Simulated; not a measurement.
From a trial cell to the properties of LaZn3 (AuCu3-type structure)

Level of theory: DFT, PBEsol, scalar-relativistic, no spin polarisation; plane waves to 420 eV with PAW datasets, Γ-centred 8×8×8 mesh, 0.05 eV Gaussian smearing. The datasets are the program's generated set soft_2.

The structure was built from a prototype; whether the compound forms in it isn't claimed.

The first cell:

```
La Zn
1.0
     4.25303    0.00000    0.00000
     0.00000    4.25303    0.00000
     0.00000    0.00000    4.25303
La Zn
1 3
Direct
  0.00000 0.00000 0.00000
  0.00000 0.50000 0.50000
  0.50000 0.50000 0.00000
  0.50000 0.00000 0.50000
```

The first steps of the search for zero pressure:

```
run   level  k-mesh        kind  V (Å³/atom)  P (GPa)  gap on the mesh (eV)
  1  PBEsol   8×8×8  fixed cell        19.23      6.1                 metal
  2  PBEsol   8×8×8  fixed cell        20.02      3.1                 metal
```

(1) At which volume does PBEsol reach zero pressure?

Answer:

(1) 21.02 Å³/atom, about 9.3 % over the start.

The steps that followed:

```
run   level  k-mesh        kind  V (Å³/atom)  P (GPa)  E − E(final) (meV/atom)  gap on the mesh (eV)
  3  PBEsol   8×8×8  fixed cell        21.08     -0.2                      0.0                 metal
  4  PBEsol   8×8×8  fixed cell        21.02      0.0                      0.0                 metal
```

Cell and atoms are those of this level's equilibrium.

The final structure (symmetry read at 0.01 Å). The structure is cubic, space group Pm-3m (No. 221). Conventional cell: a = 4.381 Å, b = 4.381 Å, c = 4.381 Å, α = 90.00°, β = 90.00°, γ = 90.00°. La (site symmetry m-3m) has 12 Zn at 3.10 Å as nearest neighbours. Zn (site symmetry 4/mmm) is surrounded by 4 La at 3.10 Å and 8 Zn at 3.10 Å. (Neighbours are counted to 15 % beyond the shortest distance.)

```json
{"atom": "La", "site": "1a", "symmetry": "m-3m", "x": "0.0000", "y": "0.0000", "z": "0.0000"}
{"atom": "Zn", "site": "3c", "symmetry": "4/mm.m", "x": "0.0000", "y": "0.5000", "z": "0.5000"}
```

- At the final geometry the gap, band path included, is zero (metallic).
- The equation of state gives B0 = 59 GPa and B0′ = 4.4.
- Against the elements' standard states, run alike and uncorrected, the formation energy is -0.06 eV/atom.
- The runs in the table took roughly 0.7 core-minutes.

**Reading the result.**

The calculation's cell holds 47 valence electrons, an odd number. Without magnetic order each band takes two, so one stays part-filled and the crystal must be a metal. (Only strong correlation, outside this picture, could make a Mott insulator of it.)

These numbers lack spin–orbit coupling.
